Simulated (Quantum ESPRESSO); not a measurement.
# BP (F-43m): modes at Γ and the response to a field, part 4 of 5

Aim: the zone-centre modes of BP (F-43m).

Quantum ESPRESSO 7.5; DFT PBE, scalar-relativistic, plane waves, PseudoDojo norm-conserving pseudopotentials.

So far. Step 6 (Modes with the sum rule): The rule moves no optical mode by more than 0.1 cm⁻¹. Step 8 (Modes along a direction of q (1 0 0)): The field moves one mode, from 800 to 804 cm⁻¹; the others stay.

## (10) Linear response at Γ, volume × 0.94

It starts from a fresh copy of the ground state of step 9.

Input file ph.in:

```
phonons
 &inputph
    prefix='x',
    outdir='./tmp',
    fildyn='s.dyn',
    tr2_ph=1.0d-18,
    epsil=.true.,
 /
0.000000000000 0.000000000000 0.000000000000
```

Started as:

```console
> OMP_NUM_THREADS=1 mpirun -n 4 ph.x -nk 4 -in ph.in > ph.out
```

The log of the run:

```text
[banners, grids, parts of the stress and lines that vanish by symmetry left out]
[banner, memory and clock lines left out]
Program PHONON v.7.5

     ./tmp/x.save/

     IMPORTANT: XC functional enforced from input :
     Exchange-correlation= PBE
                           (   1   4   3   4   0   0   0)
     Any further DFT definition will be discarded
     Please, verify this is what you really want

     G-vector sticks info

     Reading collected, re-writing distributed wavefunctions in ./tmp/

     Number and degeneracy of irreps per q-point
       N         xq(1)         xq(2)         xq(3)   N irreps
       1   0.000000000   0.000000000   0.000000000       2
        3   3

     Calculation of q =    0.0000000   0.0000000   0.0000000

     phonons

     bravais-lattice index     =            2
     lattice parameter (alat)  =       8.4177  a.u.
     unit-cell volume          =     149.1136 (a.u.)^3
     number of atoms/cell      =            2
     number of atomic types    =            2
     kinetic-energy cut-off    =      84.0000  Ry
     charge density cut-off    =     336.0000  Ry
     convergence threshold     =      1.0E-18
     beta                      =       0.7000
     number of iterations used =            4
     Exchange-correlation= PBE
                           (   1   4   3   4   0   0   0)

     celldm(1)=    8.41768  celldm(2)=    0.00000  celldm(3)=    0.00000
     celldm(4)=    0.00000  celldm(5)=    0.00000  celldm(6)=    0.00000

     crystal axes: (cart. coord. in units of alat)
               a(1) = ( -0.5000  0.0000  0.5000 )
               a(2) = (  0.0000  0.5000  0.5000 )
               a(3) = ( -0.5000  0.5000  0.0000 )

     reciprocal axes: (cart. coord. in units 2 pi/alat)
               b(1) = ( -1.0000 -1.0000  1.0000 )
               b(2) = (  1.0000  1.0000  1.0000 )
               b(3) = ( -1.0000  1.0000 -1.0000 )

     Atoms inside the unit cell:

     Cartesian axes

     site n.  atom      mass           positions (alat units)
        1  B      10.8100   tau(    1) = (    0.00000    0.00000    0.00000  )
        2  P      30.9738   tau(    2) = (   -0.25000    0.25000    0.25000  )

     Computing dynamical matrix for
                    q = (   0.0000000   0.0000000   0.0000000 )

     25 Sym.Ops. (with q -> -q+G )

     G cutoff =  603.0653  (  15593 G-vectors)     FFT grid: ( 36, 36, 36)
     number of k points=    72
                       cart. coord. in units 2pi/alat
        k(    1) = (   0.0000000   0.0000000   0.0000000), wk =   0.0011574
        k(    2) = (  -0.0833333   0.0833333  -0.0833333), wk =   0.0092593
        k(    3) = (  -0.1666667   0.1666667  -0.1666667), wk =   0.0092593
        [... further k-points left out ...]

     PseudoPot. # 1 for B  read from file:
     ./pseudo/B.upf
     Pseudo is Norm-conserving + core correction, Zval =  3.0
     Using radial grid of 1534 points,  4 beta functions with:
                l(1) =   0
                l(2) =   0
                l(3) =   1
                l(4) =   1

     PseudoPot. # 2 for P  read from file:
     ./pseudo/P.upf
     Pseudo is Norm-conserving + core correction, Zval =  5.0
     Using radial grid of 1298 points,  6 beta functions with:
                l(1) =   0
                l(2) =   0
                l(3) =   1
                l(4) =   1
                l(5) =   2
                l(6) =   2

     Mode symmetry, T_d (-43m)  point group:

     Electric field:
     Dielectric constant
     Born effective charges as d Force / d E

     Atomic displacements:
     There are    2 irreducible representations

     Representation     1      3 modes -  To be done

     Representation     2      3 modes -  To be done

     Alpha used in Ewald sum =   2.8000

     Electric Fields Calculation

      iter #   1   av.it.:   6.3
      thresh= 1.000E-02 alpha_mix =  0.700 |ddv_scf|^2 =  5.028E-08

      iter #   2   av.it.:  11.6
      thresh= 2.242E-05 alpha_mix =  0.700 |ddv_scf|^2 =  1.390E-09

      iter #   3   av.it.:  11.5
      thresh= 3.728E-06 alpha_mix =  0.700 |ddv_scf|^2 =  9.741E-11

      iter #   4   av.it.:  11.2
      thresh= 9.870E-07 alpha_mix =  0.700 |ddv_scf|^2 =  5.652E-13

      iter #   5   av.it.:  11.2
      thresh= 7.518E-08 alpha_mix =  0.700 |ddv_scf|^2 =  2.116E-14

      iter #   6   av.it.:  11.7
      thresh= 1.455E-08 alpha_mix =  0.700 |ddv_scf|^2 =  9.151E-17

      iter #   7   av.it.:  11.2
      thresh= 9.566E-10 alpha_mix =  0.700 |ddv_scf|^2 =  5.017E-18

      iter #   8   av.it.:  11.3
      thresh= 2.240E-10 alpha_mix =  0.700 |ddv_scf|^2 =  6.781E-20

     End of electric fields calculation

          Dielectric constant in cartesian axis

          (       9.122376357       0.000000000      -0.000000000 )
          (       0.000000000       9.122376357       0.000000000 )
          (       0.000000000       0.000000000       9.122376357 )

          Effective charges (d Force / dE) in cartesian axis without acoustic sum rule applied (asr)

           atom    1  B     Mean Z*:       -0.70454
      Ex  (       -0.70454        0.00000        0.00000 )
      Ey  (        0.00000       -0.70454        0.00000 )
      Ez  (       -0.00000        0.00000       -0.70454 )
           atom    2  P     Mean Z*:        0.70094
      Ex  (        0.70094        0.00000        0.00000 )
      Ey  (        0.00000        0.70094        0.00000 )
      Ez  (        0.00000        0.00000        0.70094 )

          Effective charges Sum: Mean:       -0.00360
             -0.00360        0.00000        0.00000
              0.00000       -0.00360        0.00000
              0.00000        0.00000       -0.00360

          Effective charges (d Force / dE) in cartesian axis with asr applied:
           atom    1  B     Mean Z*:       -0.70274
      E*x (       -0.70274       -0.00000       -0.00000 )
      E*y (        0.00000       -0.70274        0.00000 )
      E*z (       -0.00000        0.00000       -0.70274 )
           atom    2  P     Mean Z*:        0.70274
      E*x (        0.70274        0.00000        0.00000 )
      E*y (       -0.00000        0.70274       -0.00000 )
      E*z (        0.00000       -0.00000        0.70274 )

     Representation #   1 modes #   1   2   3

     Self-consistent Calculation

      iter #   1   av.it.:   6.6
      thresh= 1.000E-02 alpha_mix =  0.700 |ddv_scf|^2 =  3.933E-08

      iter #   2   av.it.:  11.7
      thresh= 1.983E-05 alpha_mix =  0.700 |ddv_scf|^2 =  1.133E-09

      iter #   3   av.it.:  11.3
      thresh= 3.365E-06 alpha_mix =  0.700 |ddv_scf|^2 =  8.131E-11

      iter #   4   av.it.:  11.2
      thresh= 9.017E-07 alpha_mix =  0.700 |ddv_scf|^2 =  1.447E-13

      iter #   5   av.it.:  11.2
      thresh= 3.804E-08 alpha_mix =  0.700 |ddv_scf|^2 =  7.860E-15

      iter #   6   av.it.:  11.5
      thresh= 8.866E-09 alpha_mix =  0.700 |ddv_scf|^2 =  2.620E-17

      iter #   7   av.it.:  11.1
      thresh= 5.118E-10 alpha_mix =  0.700 |ddv_scf|^2 =  1.400E-18

      iter #   8   av.it.:  11.2
      thresh= 1.183E-10 alpha_mix =  0.700 |ddv_scf|^2 =  1.317E-20

     End of self-consistent calculation

     Convergence has been achieved

     Representation #   2 modes #   4   5   6

     Self-consistent Calculation

      iter #   1   av.it.:   7.0
      thresh= 1.000E-02 alpha_mix =  0.700 |ddv_scf|^2 =  4.026E-08

      iter #   2   av.it.:  12.0
      thresh= 2.007E-05 alpha_mix =  0.700 |ddv_scf|^2 =  1.923E-10

      iter #   3   av.it.:  11.9
      thresh= 1.387E-06 alpha_mix =  0.700 |ddv_scf|^2 =  1.515E-11

      iter #   4   av.it.:  11.9
      thresh= 3.892E-07 alpha_mix =  0.700 |ddv_scf|^2 =  6.172E-14

      iter #   5   av.it.:  11.8
      thresh= 2.484E-08 alpha_mix =  0.700 |ddv_scf|^2 =  2.775E-15

      iter #   6   av.it.:  12.1
      thresh= 5.268E-09 alpha_mix =  0.700 |ddv_scf|^2 =  1.605E-17

      iter #   7   av.it.:  11.3
      thresh= 4.006E-10 alpha_mix =  0.700 |ddv_scf|^2 =  9.776E-19

     End of self-consistent calculation

     Convergence has been achieved

     Number of q in the star =    1
     List of q in the star:
          1   0.000000000   0.000000000   0.000000000

          Dielectric constant in cartesian axis

          (       9.122376357       0.000000000      -0.000000000 )
          (       0.000000000       9.122376357       0.000000000 )
          (       0.000000000       0.000000000       9.122376357 )

          Effective charges (d Force / dE) in cartesian axis without acoustic sum rule applied (asr)

           atom    1  B     Mean Z*:       -0.70454
      Ex  (       -0.70454        0.00000        0.00000 )
      Ey  (        0.00000       -0.70454        0.00000 )
      Ez  (       -0.00000        0.00000       -0.70454 )
           atom    2  P     Mean Z*:        0.70094
      Ex  (        0.70094        0.00000        0.00000 )
      Ey  (        0.00000        0.70094        0.00000 )
      Ez  (        0.00000        0.00000        0.70094 )

          Effective charges Sum: Mean:       -0.00360
             -0.00360        0.00000        0.00000
              0.00000       -0.00360        0.00000
              0.00000        0.00000       -0.00360

          Effective charges (d Force / dE) in cartesian axis with asr applied:
           atom    1  B     Mean Z*:       -0.70274
      E*x (       -0.70274       -0.00000       -0.00000 )
      E*y (        0.00000       -0.70274        0.00000 )
      E*z (       -0.00000        0.00000       -0.70274 )
           atom    2  P     Mean Z*:        0.70274
      E*x (        0.70274        0.00000        0.00000 )
      E*y (       -0.00000        0.70274       -0.00000 )
      E*z (        0.00000       -0.00000        0.70274 )

     Diagonalizing the dynamical matrix

     q = (    0.000000000   0.000000000   0.000000000 )

 **************************************************************************
     freq (    1) =      -0.019093 [THz] =      -0.636871 [cm-1]
     freq (    2) =      -0.019093 [THz] =      -0.636871 [cm-1]
     freq (    3) =      -0.019093 [THz] =      -0.636871 [cm-1]
     freq (    4) =      25.500481 [THz] =     850.604486 [cm-1]
     freq (    5) =      25.500481 [THz] =     850.604486 [cm-1]
     freq (    6) =      25.500481 [THz] =     850.604486 [cm-1]
 **************************************************************************

     Mode symmetry, T_d (-43m)  point group:

     freq (   1-   3) =         -0.6  [cm-1]   --> T_2  G_15 P_4   I+R
     freq (   4-   6) =        850.6  [cm-1]   --> T_2  G_15 P_4   I+R
```

Wall time 44 s (4 MPI ranks of AMD EPYC 9R14 (Zen 4), shared host); 2.9 min of CPU time.

Numbers from this step:

* miss of the charge sum rule: 0.003600 e
* largest acoustic frequency at the zone centre before the sum rule: -0.64 cm⁻¹
* highest optical zone-centre mode (no LO-TO term): 850.6 cm⁻¹
* lowest optical zone-centre mode: 850.6 cm⁻¹
* mean high-frequency dielectric constant: 9.122
* largest Born charge in size (third of the trace): 0.7045 e

Born charge (rows field, columns displacement), before the sum rule (e), principal values of the symmetric part by kind of site:

```
atom  atoms with these values      low   middle     high     mean
  B1                        1  -0.7045  -0.7045  -0.7045  -0.7045
  P2                        1   0.7009   0.7009   0.7009   0.7009
```

In full for B1:

```
-0.7045  0.0000  0.0000
 0.0000 -0.7045  0.0000
 0.0000  0.0000 -0.7045
```

High-frequency dielectric tensor:

```
9.12 0.00 0.00
0.00 9.12 0.00
0.00 0.00 9.12
```

The highest optical mode without the LO-TO term lies at 850.6 cm⁻¹.

## (11) Self-consistent run for the response, volume × 0.97

Input file scf.in:

```
 &control
    calculation='scf',
    prefix='x',
    outdir='./tmp',
    pseudo_dir='./pseudo',
    tprnfor=.true.,
    tstress=.true.,
 /
 &system
    ibrav=2,
    celldm(1)=8.50629364,
    nat=2,
    ntyp=2,
    ecutwfc=84.0,
    occupations='fixed',
    nbnd=6,
 /
 &electrons
    conv_thr=1.0d-12,
    mixing_beta=0.7,
    electron_maxstep=100,
 /
ATOMIC_SPECIES
 B      10.8100  B.upf
 P      30.9738  P.upf
ATOMIC_POSITIONS crystal
 B      0.000000000   0.000000000   0.000000000
 P      0.250000000   0.250000000   0.250000000
K_POINTS automatic
 12 12 12 0 0 0
```

Started as:

```console
> OMP_NUM_THREADS=1 mpirun -n 4 pw.x -nk 4 -in scf.in > scf.out
```

The log of the run:

```text
[banners, grids, parts of the stress and lines that vanish by symmetry left out]
[banner, memory and clock lines left out]
Program PWSCF v.7.5

[...]
kinetic-energy cutoff     =      84.0000  Ry
     charge density cutoff     =     336.0000  Ry
     scf convergence threshold =      1.0E-12
[...]
Exchange-correlation= PBE
                           (   1   4   3   4   0   0   0)
[...]
24 Sym. Ops. (no inversion) found
[...]
number of k points=    72
[...]
End of self-consistent calculation
[...]
highest occupied, lowest unoccupied level (ev):     9.5732   10.7867
!    total energy              =     -19.79298342 Ry
[...]
convergence has been achieved in  12 iterations
[...]
atom    1 type  1   force =     0.00000000    0.00000000    0.00000000
     atom    2 type  2   force =    -0.00000000   -0.00000000    0.00000000
     Total force =     0.000000     Total SCF correction =     0.000000
[...]
total   stress  (Ry/bohr**3)                   (kbar)     P=       52.06
[...]
XML data file, charge density, pseudopotentials, collected wavefunctions
```

The job ended after 5.2 s (4 MPI ranks; 20 s of CPU time).

Numbers from this step:

* volume per atom: 11.40 Å³
* pressure: 5.206 GPa
* gap on the k-mesh: 1.213 eV

## (12) Linear response at Γ, volume × 0.97

It starts from a fresh copy of the ground state of step 11.

ph.in is that of step 10.

Started as:

```console
> OMP_NUM_THREADS=1 mpirun -n 4 ph.x -nk 4 -in ph.in > ph.out
```

The log of the run:

```text
[banners, grids, parts of the stress and lines that vanish by symmetry left out]
[banner, memory and clock lines left out]
Program PHONON v.7.5

[...]
Exchange-correlation= PBE
                           (   1   4   3   4   0   0   0)
[...]
kinetic-energy cut-off    =      84.0000  Ry
     charge density cut-off    =     336.0000  Ry
     convergence threshold     =      1.0E-18
[...]
Exchange-correlation= PBE
                           (   1   4   3   4   0   0   0)
[...]
q = (   0.0000000   0.0000000   0.0000000 )
     25 Sym.Ops. (with q -> -q+G )
     G cutoff =  615.8292  (  16049 G-vectors)     FFT grid: ( 36, 36, 36)
     number of k points=    72
[...]
Mode symmetry, T_d (-43m)  point group:
[...]
Dielectric constant
[...]
End of electric fields calculation
          Dielectric constant in cartesian axis
          (       9.130188802      -0.000000000       0.000000000 )
[...]
Ey  (        0.00000       -0.60141       -0.00000 )
      Ez  (        0.00000        0.00000       -0.60141 )
           atom    2  P     Mean Z*:        0.59791
      Ex  (        0.59791        0.00000        0.00000 )
      Ey  (        0.00000        0.59791        0.00000 )
      Ez  (        0.00000        0.00000        0.59791 )
          Effective charges Sum: Mean:       -0.00350
[...]
Effective charges (d Force / dE) in cartesian axis with asr applied:
           atom    1  B     Mean Z*:       -0.59966
[...]
atom    2  P     Mean Z*:        0.59966
[...]
q = (    0.000000000   0.000000000   0.000000000 )
[...]
freq (    1) =      -0.024591 [THz] =      -0.820260 [cm-1]
     freq (    2) =      -0.024591 [THz] =      -0.820260 [cm-1]
     freq (    3) =      -0.024591 [THz] =      -0.820260 [cm-1]
     freq (    4) =      24.720965 [THz] =     824.602640 [cm-1]
     freq (    5) =      24.720965 [THz] =     824.602640 [cm-1]
     freq (    6) =      24.720965 [THz] =     824.602640 [cm-1]
[...]
Mode symmetry, T_d (-43m)  point group:
     freq (   1-   3) =         -0.8  [cm-1]   --> T_2  G_15 P_4   I+R
     freq (   4-   6) =        824.6  [cm-1]   --> T_2  G_15 P_4   I+R
```

It took 46 s on 4 MPI ranks; 3 min of CPU time.

This step gave:

```yaml
miss_of_the_charge_sum_rule: 0.003500 e
largest_acoustic_frequency_at_the_zone_centre_before_the_sum_rule: -0.82 cm⁻¹
highest_optical_zone_centre_mode_no_lo_to_term: 824.6 cm⁻¹
lowest_optical_zone_centre_mode: 824.6 cm⁻¹
mean_high_frequency_dielectric_constant: 9.130
largest_born_charge_in_size_third_of_the_trace: 0.6014 e
```

Born charge (rows field, columns displacement), before the sum rule (e), principal values of the symmetric part by kind of site:

| atom | atoms with these values | low | middle | high | mean |
| --- | --- | --- | --- | --- | --- |
| B1 | 1 | -0.6014 | -0.6014 | -0.6014 | -0.6014 |
| P2 | 1 | 0.5979 | 0.5979 | 0.5979 | 0.5979 |

In full for B1:

```
-0.6014  0.0000  0.0000
 0.0000 -0.6014  0.0000
 0.0000  0.0000 -0.6014
```

The highest optical mode without the LO-TO term lies at 824.6 cm⁻¹, -26.0 from the run before.

## (13) Self-consistent run for the response, volume × 1.03

scf.in, as its differences from that of step 11:

```diff
@@ -10,3 +10,3 @@
     ibrav=2,
-    celldm(1)=8.50629364,
+    celldm(1)=8.67818426,
     nat=2,
```

Started as:

```console
> OMP_NUM_THREADS=1 mpirun -n 4 pw.x -nk 4 -in scf.in > scf.out
```

The log of the run:

```text
[banners, grids, parts of the stress and lines that vanish by symmetry left out]
[banner, memory and clock lines left out]
Program PWSCF v.7.5

[...]
kinetic-energy cutoff     =      84.0000  Ry
     charge density cutoff     =     336.0000  Ry
     scf convergence threshold =      1.0E-12
[...]
Exchange-correlation= PBE
                           (   1   4   3   4   0   0   0)
[...]
24 Sym. Ops. (no inversion) found
[...]
number of k points=    72
[...]
End of self-consistent calculation
[...]
highest occupied, lowest unoccupied level (ev):     8.7614   10.0587
!    total energy              =     -19.79306336 Ry
[...]
convergence has been achieved in  11 iterations
[...]
atom    1 type  1   force =     0.00000000    0.00000000   -0.00000000
     atom    2 type  2   force =     0.00000000    0.00000000    0.00000000
     Total force =     0.000000     Total SCF correction =     0.000000
[...]
total   stress  (Ry/bohr**3)                   (kbar)     P=      -45.04
[...]
XML data file, charge density, pseudopotentials, collected wavefunctions
```

Elapsed: 5.2 s, on 4 MPI ranks; 19 s of CPU time.

This step gave:

```yaml
volume_per_atom: 12.11 Å³
pressure: -4.504 GPa
gap_on_the_k_mesh: 1.297 eV
```

## (14) Zone-centre response, volume × 1.03

It starts from a fresh copy of the ground state of step 13.

ph.in is that of step 12.

Started as:

```console
> OMP_NUM_THREADS=1 mpirun -n 4 ph.x -nk 4 -in ph.in > ph.out
```

The log of the run:

```text
[banners, grids, parts of the stress and lines that vanish by symmetry left out]
[banner, memory and clock lines left out]
Program PHONON v.7.5

[...]
Exchange-correlation= PBE
                           (   1   4   3   4   0   0   0)
[...]
kinetic-energy cut-off    =      84.0000  Ry
     charge density cut-off    =     336.0000  Ry
     convergence threshold     =      1.0E-18
[...]
Exchange-correlation= PBE
                           (   1   4   3   4   0   0   0)
[...]
q = (   0.0000000   0.0000000   0.0000000 )
     25 Sym.Ops. (with q -> -q+G )
     G cutoff =  640.9694  (  16889 G-vectors)     FFT grid: ( 36, 36, 36)
     number of k points=    72
[...]
Mode symmetry, T_d (-43m)  point group:
[...]
Dielectric constant
[...]
End of electric fields calculation
          Dielectric constant in cartesian axis
          (       9.165587829       0.000000000       0.000000000 )
[...]
Ey  (        0.00000       -0.40716       -0.00000 )
      Ez  (       -0.00000        0.00000       -0.40716 )
           atom    2  P     Mean Z*:        0.40379
      Ex  (        0.40379        0.00000       -0.00000 )
      Ey  (        0.00000        0.40379       -0.00000 )
      Ez  (       -0.00000        0.00000        0.40379 )
          Effective charges Sum: Mean:       -0.00337
[...]
Effective charges (d Force / dE) in cartesian axis with asr applied:
           atom    1  B     Mean Z*:       -0.40547
[...]
atom    2  P     Mean Z*:        0.40547
[...]
q = (    0.000000000   0.000000000   0.000000000 )
[...]
freq (    1) =      -0.028288 [THz] =      -0.943575 [cm-1]
     freq (    2) =      -0.028288 [THz] =      -0.943575 [cm-1]
     freq (    3) =      -0.028288 [THz] =      -0.943575 [cm-1]
     freq (    4) =      23.280101 [THz] =     776.540575 [cm-1]
     freq (    5) =      23.280101 [THz] =     776.540575 [cm-1]
     freq (    6) =      23.280101 [THz] =     776.540575 [cm-1]
[...]
Mode symmetry, T_d (-43m)  point group:
     freq (   1-   3) =         -0.9  [cm-1]   --> T_2  G_15 P_4   I+R
     freq (   4-   6) =        776.5  [cm-1]   --> T_2  G_15 P_4   I+R
```

Elapsed: 46 s, on 4 MPI ranks.

Numbers from this step:

```yaml
miss_of_the_charge_sum_rule: 0.003370 e
largest_acoustic_frequency_at_the_zone_centre_before_the_sum_rule: -0.94 cm⁻¹
highest_optical_zone_centre_mode_no_lo_to_term: 776.5 cm⁻¹
lowest_optical_zone_centre_mode: 776.5 cm⁻¹
mean_high_frequency_dielectric_constant: 9.166
largest_born_charge_in_size_third_of_the_trace: 0.4072 e
```

Born charge (rows field, columns displacement), before the sum rule (e), principal values of the symmetric part by kind of site:

```
atom  atoms with these values      low   middle     high     mean
  B1                        1  -0.4072  -0.4072  -0.4072  -0.4072
  P2                        1   0.4038   0.4038   0.4038   0.4038
```

In full for B1:

```
-0.4072  0.0000  0.0000
 0.0000 -0.4072  0.0000
 0.0000  0.0000 -0.4072
```

The highest optical mode without the LO-TO term lies at 776.5 cm⁻¹, -48.1 from the run before.

(Part 4 of 5 ends here.)

[Host names and launcher messages were left out of these logs when they were recorded.]

[Logs are printed without paths, hosts, clocks, repeated set-up lines and the standing remarks that a program may print on its own settings, such as how far it seeks lower states.]

[Hosts, paths, dates, database ids (printed as entryN), source tags and the programs' standing remarks are cut or masked in the printed files.]
